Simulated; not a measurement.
**A Ga vacancy in wurtzite GaN, 95 atoms, charge −3**

All numbers come from an electronic-structure code (PAW, plane waves, no spin–orbit coupling) at the single k point (¼, ¼, ¼) without its symmetry partners. The atoms were relaxed with PBEsol in a fixed cell; other functionals are single points on those atoms unless said otherwise. The valence top and gap of the host come from its small cell on a dense mesh, with the band extrema sought between the mesh points, lined up by the mean potential, PBEsol gap 1.87 eV, HSE06 gap 3.19 eV. The charge correction uses an assumed dielectric constant of 9.5.

Cell: a = 9.548 Å, b = 11.025 Å, c = 10.371 Å, α = 90.00°, β = 90.00°, γ = 90.00°.

Nearest atoms after relaxation, from the placed atom (for vacancies from the middle of the vacant sites): N at 2.10 Å, N at 2.10 Å, N at 2.13 Å, N at 2.13 Å, Ga at 3.12 Å, Ga at 3.12 Å, Ga at 3.12 Å, Ga at 3.12 Å.

Chemical potentials μ are those of reference phases of the elements at zero temperature by the same functional (the usual solids, diamond for C, grey Sn, and the molecules H2, N2, O2, F2, Cl2, Br2 and S8).

| functional | E(defect) − E(host) − Σ nμ + q·E_VBM (eV) | monopole (eV) | alignment (eV) | formation energy at E_F = VBM (eV) | moment (μB) | wall time, shared host |
| --- | --- | --- | --- | --- | --- | --- |
| PBEsol | 8.66 | 1.87 | 0.54 | 11.07 | 0 (no spin) | 8.8 s on NVIDIA GB300 (relaxation) |

Task: Estimate the formation energy and moment that HSE06 gives on these atoms.

Result: 13.52 eV at E_F = VBM (11.05 eV before the monopole term 1.87 eV and the alignment 0.60 eV), moment 0 (no spin).

HSE06 one-electron levels near the gap (the ten most localised at most), from the host's valence top, not corrected for the charge's images:

| level (eV) | spin | filling | atoms sharing it | element of the atom with most weight |
| --- | --- | --- | --- | --- |
| -0.28 | both | 2.00 | 52.2 | spread |
| -0.11 | both | 2.00 | 11.0 | N |
| 0.64 | both | 2.00 | 7.2 | N |
| 0.73 | both | 2.00 | 4.5 | N |
| 0.94 | both | 2.00 | 5.2 | N |

All elements are taken at their own reference at once; growth conditions shift these energies, within the limits that competing phases set.

One k point and a cell of this size can leave errors of several tenths of an eV in such numbers.

The large formation energy at the valence top belongs to a triply charged acceptor whose three added electrons come from a reservoir at its least favourable position for a negative defect. It falls three times as fast as the Fermi level rises, so n-type material favours this charge state far more than p-type material does.

The filled levels at 0.64, 0.73 and 0.94 eV lie low in the HSE06 gap and have their largest weight on N, as expected for nitrogen dangling bonds left by the missing cation. The nearest N atoms sit farther from the vacant site than a normal Ga–N bond length. This outward relaxation probably reflects repulsion between the filled lone pairs and stronger back-bonding to the remaining Ga.

The rise from 11.07 eV in PBEsol to 13.52 eV in HSE06 probably stems largely from a deeper valence top, whose shift counts three times at this charge. The occupied one-electron levels do not give the acceptor transition energies, which require total energies of other charge states.
